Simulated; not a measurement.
**Piezoelectric tensor of MgZn₃Te₄**

Theory: DFT PBE, scalar-relativistic, plane waves, PAW. Plane waves to 420 eV; Γ-centred k mesh 6×6×6; fixed occupations. No spin polarisation.

Equilibrium structure at this level:
```yaml
crystal:
  lattice:
    - [6.26457, 0.00000, 0.00000]
    - [0.00000, 6.26457, 0.00000]
    - [0.00000, 0.00000, 6.26457]
  atoms:
    - { symbol: Mg, position: [0.00000, 0.00000, 0.00000] }
    - { symbol: Zn, position: [0.00000, 0.50000, 0.50000] }
    - { symbol: Zn, position: [0.50000, 0.00000, 0.50000] }
    - { symbol: Zn, position: [0.50000, 0.50000, 0.00000] }
    - { symbol: Te, position: [0.25674, 0.25674, 0.74326] }
    - { symbol: Te, position: [0.25674, 0.74326, 0.25674] }
    - { symbol: Te, position: [0.74326, 0.25674, 0.25674] }
    - { symbol: Te, position: [0.74326, 0.74326, 0.74326] }
```

The cell was found from a structure generator's guess, not taken from experiment. Spin–orbit coupling is left out, which matters for heavy elements.

Question: Give the relaxed-ion proper piezoelectric stress tensor e_iJ (C/m², Voigt columns xx yy zz yz xz xy).

Answer:
```
x   0.000 0.000 0.000 0.096 0.000 0.000
y   0.000 0.000 0.000 0.000 0.096 0.000
z   0.000 0.000 0.000 0.000 0.000 0.096
```
Signs follow the orientation of the cell as given.

Question: With the elastic constants (GPa, Voigt order)
C11 = 57.0, C12 = 32.1, C13 = 32.1, C22 = 57.0, C23 = 32.1, C33 = 57.0, C44 = 24.9, C55 = 24.9, C66 = 24.9 GPa; the others vanish.
find the strain coefficients d = e·C⁻¹ (pC/N).

Answer:
```
x   0.00 0.00 0.00 3.84 0.00 0.00
y   0.00 0.00 0.00 0.00 3.84 0.00
z   0.00 0.00 0.00 0.00 0.00 3.84
```

Time and hardware: the PBE elastic-constant run behind this (8 atoms in its input) took 19 min of wall time on one thread of Intel Xeon 6975P-C (Granite Rapids), with a peak memory of 1.6 GiB. The command was `dft run input.yaml --threads 1 --pin off --max-ram 2560MiB --backend cpu --events-out ev --progress --plain --runs-dir out`. The host was shared, so the time is rough. The program was a development build.
